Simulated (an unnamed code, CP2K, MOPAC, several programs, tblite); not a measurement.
Energy against volume for AlAs built on the wurtzite prototype, at fixed shape and fractional coordinates, computed by several methods (PBE and r2SCAN, where shown, with plane waves in the unnamed code); the cell shown is that of r2SCAN. With free coordinates or axes held, a curve is too stiff, and on another method's shape its minimum isn't the method's own volume. It is hexagonal, P6_3mc (No. 186); conventional cell a = 4.007 Å, c = 6.584 Å, 22.89 Å³ an atom. Al is surrounded by 4 As at 2.46–2.47 Å; As is surrounded by 4 Al at 2.46–2.47 Å. No spin polarisation. The prototype was imposed, so other structures may be more stable. Energies count from each curve's lowest point; fits are third-order Birch-Murnaghan.

```
Al As
1.0
     4.00698    0.00000    0.00000
    -2.00349    3.47015    0.00000
     0.00000    0.00000    6.58414
Al As
2 2
Direct
  0.33333 0.66667 0.00026
  0.66667 0.33333 0.50026
  0.33333 0.66667 0.37474
  0.66667 0.33333 0.87474
```

PBE/DZVP (CP2K), on the shape of the cell shown:
```tsv
V (Å³/atom)	E (meV/atom)
20.141	144.71
21.515	47.21
22.888	3.68
24.261	0.00
25.634	25.68
```
V₀ = 23.71 Å³ an atom and B₀ = 66 GPa.

Task: PBE/SZV (CP2K), on the shape of the cell shown, gives
```tsv
V (Å³/atom)	E (meV/atom)
20.141	225.73
21.515	94.45
22.888	24.41
24.261	0.00
25.634	9.66
```
What equilibrium volume and bulk modulus follow?

Result: V₀ = 24.50 Å³ an atom and B₀ = 67 GPa.

GFN2-xTB (tblite), on the shape of the cell shown, as a cluster of 72 atoms at the zone centre:
```
V (Å³/atom)  E (meV/atom)
     20.141        171.45
     21.515         65.74
     22.888         14.30
     24.261          0.00
     25.634         11.58
```
V₀ = 24.25 Å³ an atom and B₀ = 53 GPa.

PM7 (MOPAC), on the shape of the cell shown, as a cluster of 72 atoms at the zone centre:
```tsv
V (Å³/atom)	E (meV/atom)
20.141	117.71
21.515	8.43
22.888	0.00
24.261	61.86
25.634	170.99
```
V₀ = 22.32 Å³ an atom and B₀ = 153 GPa.

light PBE (260 eV and a coarse mesh), on the shape of the cell shown:
```
V (Å³/atom)  E (meV/atom)
     21.057         74.20
     21.972         28.67
     22.888          4.40
     23.803          0.00
     24.719         16.48
     25.634         40.18
```
The points scatter about the fit by more than 0.3 meV an atom, since at so low a cutoff the number of plane waves jumps with the volume, so no fit is quoted.

Wall times: PBE single point in the unnamed code (6 runs, 4 atoms), 0.69 to 1 s each on 2 threads. They ran on Arm Neoverse V2. The times give a sense of scale. The hosts were shared, so the times are rough. The unnamed code was a development build.
